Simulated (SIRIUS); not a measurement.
Crystal: ZrO.

```
Zr O
1.0
     1.82664   -2.91885    0.00000
     1.82664    2.91885    0.00000
     0.00000    0.00000    2.61994
Zr O
1 1
Direct
  0.00000 0.00000 0.00000
  0.50000 0.50000 0.00000
```

The cell was built by a generator and needn't be a form met in nature.

Base run:

```yaml
Program: SIRIUS 7.10.0
Functional: AM05
Potentials_or_basis: PseudoDojo 0.4.1 PBE standard (scalar relativistic)
Cutoff: 1152 eV
Density_cutoff: 4606 eV
k_mesh: 6 × 6 × 7
Occupations: fermi-dirac, width 0.05 eV
Spin: no spin polarisation
```

Its results: band gap on the k mesh none (metal or under the smearing width); pressure 60.2 GPa.

Question: After a change of settings the same cell gave: band gap on the k mesh none (metal or under the smearing width); pressure 72.9 GPa. Which change was it?
A. functional from AM05 to BLYP; libxc names from ["XC_GGA_X_AM05", "XC_GGA_C_AM05"] to ["XC_GGA_X_B88", "XC_GGA_C_LYP"]
B. functional from AM05 to SG4; libxc names from ["XC_GGA_X_AM05", "XC_GGA_C_AM05"] to ["XC_GGA_X_SG4", "XC_GGA_C_SG4"]
C. functional from AM05 to PBE; libxc names from ["XC_GGA_X_AM05", "XC_GGA_C_AM05"] to ["XC_GGA_X_PBE", "XC_GGA_C_PBE"]
D. functional from AM05 to LDA; libxc names from ["XC_GGA_X_AM05", "XC_GGA_C_AM05"] to ["XC_LDA_X", "XC_LDA_C_PW"]

Answer: A.

Caveats: the pressure on the cell as given is tens of GPa; the potentials were made for another functional, which shifts forces and pressure.

Time and hardware: 11 timed runs behind this (inputs of 2 atoms) needed 51 to 58 s of wall time each (median 52 s), on one thread of Arm Neoverse V1. Among them: SG4 single point, 51 s; LDA single point, 51 s; PBE single point, 52 s; BLYP single point, 52 s; AM05 single point, 52 s. This isn't a like-for-like benchmark. The hosts were shared with other jobs.
